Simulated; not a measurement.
These are results of an electronic-structure code, DFT PBE, scalar-relativistic, plane waves, PAW, and for the lanthanide a 4f-in-core norm-conserving potential, not measurements. All cells share a 660 eV cutoff and Γ-centred k meshes spaced at most about 0.3 Å⁻¹ (about 0.25 or finer for metals, 2π included). No spin polarisation.

All energies are static (0 K, no zero-point motion).

Two forms of Pr3BeSb were relaxed alike.

A.

```xyz
5
Lattice="5.3342 0.0000 0.0000 0.0000 5.3342 0.0000 0.0000 0.0000 5.3342" Properties=species:S:1:pos:R:3 pbc="T T T"
Pr    2.6671    0.0000    0.0000
Pr    0.0000    2.6671    0.0000
Pr    0.0000    0.0000    2.6671
Be    0.0000    0.0000    0.0000
Sb    2.6671    2.6671    2.6671
```

B.

```xyz
10
Lattice="9.1545 0.0000 0.0000 -4.5773 7.9280 0.0000 0.0000 0.0000 6.9633" Properties=species:S:1:pos:R:3 pbc="T T T"
Pr    4.5773    5.6883    1.7408
Pr   -2.6376    6.8082    5.2224
Pr    1.9397    1.1199    1.7408
Pr    0.0000    2.2397    5.2224
Pr    7.2149    1.1199    1.7408
Pr    2.6376    6.8082    5.2224
Be    0.0000    0.0000    0.0000
Be    0.0000    0.0000    3.4816
Sb    0.0000    5.2854    5.2224
Sb    4.5773    2.6427    1.7408
```

Question: Which form is favoured at zero pressure, and by what margin per atom?

Answer: A is lower, by 0.57 eV/atom. A has the antiperovskite type, space group Pm-3m (No. 221), 30.4 Å³/atom and no gap on its mesh; B has space group P6_3/mmc (No. 194), 50.5 Å³/atom and no gap. Counting Be or Pr atoms around Sb (for each partner element, those within 1.25 times its shortest distance or 1.15 times the sum of covalent radii, where it is the nearest in units of that sum or under 1.3), A has Sb 12 and B has Sb 3. The denser one is the lower, and pressure would at first widen the difference. In A, Pr is surrounded by 2 Be at 2.67 Å, 4 Sb at 3.77 Å and 8 Pr at 3.77 Å; Be has 6 Pr at 2.67 Å; Sb is surrounded by 12 Pr at 3.77 Å. In B, around Pr lie 2 Be at 2.84 Å, 1 Sb at 3.05 Å, 2 Pr at 3.88 Å and 4 Pr at 4.14 Å; Be is surrounded by 6 Pr at 2.84 Å and 2 Be at 3.48 Å; around Sb lie 3 Pr at 3.05 Å. Both come from invented guesses.

These runs have no spin–orbit coupling, which can matter for Sb. Cells relaxed within their symmetry can be saddle points.

The lanthanide is trivalent by construction, without f bands, f moments or other valences.
